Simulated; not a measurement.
Relaxing an invented Zn3CdS4 structure

Theory: DFT PBE, scalar-relativistic, plane waves, PAW. Cutoff 420 eV, Gaussian smearing, Γ-centred meshes. Cell and atoms relax first on a coarse mesh, the cell is then made exact in the group found at 0.06 to 0.08 Å, and last on a converged mesh; the steps can't lower the symmetry of their start. No spin polarisation.

This trial cell of Zn3CdS4 was written down by chemical analogy (P3m1, No. 156). Its size is a guess.

```cif
data_structure
_symmetry_space_group_name_H-M 'P3m1'
_symmetry_Int_Tables_number 156
_cell_length_a 3.8500
_cell_length_b 3.8500
_cell_length_c 12.6000
_cell_angle_alpha 90.000
_cell_angle_beta 90.000
_cell_angle_gamma 120.000
_cell_volume 161.74
loop_
_atom_site_label
_atom_site_type_symbol
_atom_site_symmetry_multiplicity
_atom_site_Wyckoff_symbol
_atom_site_fract_x
_atom_site_fract_y
_atom_site_fract_z
_atom_site_occupancy
Zn1 Zn 1 c 0.66667 0.33333 0.75000 1
Zn2 Zn 1 b 0.33333 0.66667 0.50000 1
Zn3 Zn 1 c 0.66667 0.33333 0.25000 1
Cd1 Cd 1 b 0.33333 0.66667 0.00000 1
S1 S 1 b 0.33333 0.66667 0.68750 1
S2 S 1 c 0.66667 0.33333 0.43750 1
S3 S 1 c 0.66667 0.33333 0.93750 1
S4 S 1 b 0.33333 0.66667 0.18750 1
```

Formation energies are uncorrected and refer to the elements' standard structures at the same level.

Q: Describe the relaxed structure.

A: The symmetry stays P3m1 (No. 156). The volume per atom grows by 6.6 %, from 20.2 to 21.6 Å³. The shortest distance goes from 2.36 Å (Cd–S and Zn–S) to 2.35 Å (Zn–S). Conventional cell: a = 3.920 Å, c = 12.963 Å. Zn on its first site has 4 S at 2.35–2.38 Å; around Zn on its second site lie 4 S at 2.36–2.39 Å; Zn on its third site is surrounded by 4 S at 2.36–2.39 Å; around Cd lie 4 S at 2.50–2.55 Å; S on its first site is surrounded by 4 Zn at 2.36–2.38 Å; 3 more sites not described.

```cif
data_structure
_symmetry_space_group_name_H-M 'P3m1'
_symmetry_Int_Tables_number 156
_cell_length_a 3.9196
_cell_length_b 3.9196
_cell_length_c 12.9628
_cell_angle_alpha 90.000
_cell_angle_beta 90.000
_cell_angle_gamma 120.000
_cell_volume 172.47
loop_
_atom_site_label
_atom_site_type_symbol
_atom_site_symmetry_multiplicity
_atom_site_Wyckoff_symbol
_atom_site_fract_x
_atom_site_fract_y
_atom_site_fract_z
_atom_site_occupancy
Zn1 Zn 1 c 0.66667 0.33333 0.74027 1
Zn2 Zn 1 b 0.33333 0.66667 0.50013 1
Zn3 Zn 1 c 0.66667 0.33333 0.25945 1
Cd1 Cd 1 b 0.33333 0.66667 0.00387 1
S1 S 1 b 0.33333 0.66667 0.68231 1
S2 S 1 c 0.66667 0.33333 0.44160 1
S3 S 1 c 0.66667 0.33333 0.92164 1
S4 S 1 b 0.33333 0.66667 0.20073 1
```

Q: Give its energy and gap.

A: The energy over the elements is −0.757 eV/atom. The gap on the 12×12×2 mesh of the 8-atom cell is 1.52 eV.

The last run used Gaussian smearing of 0.02 eV. Kohn–Sham gaps at this level usually fall short of measured ones. The reference form of S is held partly by dispersion forces, which this level lacks. A structure relaxed within its symmetry needn't be a true minimum. Another cell of the same search, in Pmn2_1, lies 16 meV/atom lower, so this cell isn't the stable form at this level.

Timing: 3 of the runs behind this (PBE cell relaxation; inputs of 8 to 16 atoms) took 17 s to 6.3 min of wall time each, on one thread of Intel Xeon Platinum 8259CL (Skylake/Cascade Lake). Launch command: `dft run input.yaml --threads 1 --pin off --max-ram 2560MiB --backend cpu --events-out ev --progress --plain --runs-dir out`. The hosts were shared, so the times are rough. The program was a development build.
